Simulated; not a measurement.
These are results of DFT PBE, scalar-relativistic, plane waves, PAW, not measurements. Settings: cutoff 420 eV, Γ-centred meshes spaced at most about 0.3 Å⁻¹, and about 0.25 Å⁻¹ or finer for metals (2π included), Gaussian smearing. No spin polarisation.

These are static total energies at zero pressure.

Task: Order these relaxed structures of LaZr2O2 by energy, lowest first, with the energy over the lowest of them.
A. Space group Immm (No. 71), orthorhombic, a = 3.514 Å, b = 4.426 Å, c = 11.063 Å. Around La lie 4 O at 2.58 Å, 10 Zr at 3.42–3.53 Å and 2 La at 3.51 Å; around Zr lie 4 O at 2.23–2.33 Å, 4 Zr at 3.11 Å, 5 La at 3.42–3.53 Å and 2 Zr at 3.51 Å; around O lie 4 Zr at 2.23–2.33 Å and 2 La at 2.58 Å.
B. Space group R-3m (No. 166), trigonal, a = 3.374 Å, c = 25.009 Å. La is surrounded by 6 O at 2.58 Å, 6 La at 3.37 Å and 6 Zr at 3.49 Å; Zr has 3 O at 2.29 Å, 9 Zr at 3.20–3.37 Å and 3 La at 3.49 Å; O has 3 Zr at 2.29 Å and 3 La at 2.58 Å.
C. Space group P-3m1 (No. 164), trigonal, a = 3.350 Å, c = 8.437 Å. Around La lie 6 O at 2.53 Å, 6 La at 3.35 Å and 6 Zr at 3.50 Å; around Zr lie 3 O at 2.32 Å, 9 Zr at 3.25–3.35 Å and 3 La at 3.50 Å; O has 3 Zr at 2.32 Å and 3 La at 2.53 Å.

Result: B (0 meV/atom), C (82 meV/atom), A (113 meV/atom). Counting O atoms around La and Zr (those within 1.25 times the shortest such distance or 1.15 times the sum of covalent radii, 1.27 where that leaves under three): B has La 6, Zr 3; C has La 6, Zr 3; A has La 4, Zr 4. All come from invented guesses.

In R-3m, P-3m1, Immm an odd number of electrons in the primitive cell allows no gap without spin; a larger cell or a magnetic state could open one. A magnetic state wasn't ruled out in cells without spin, among them R-3m, P-3m1, Immm. Cells relaxed within their symmetry can be saddle points. Some candidate types were left out of the draw beforehand, so a known form may be missing.
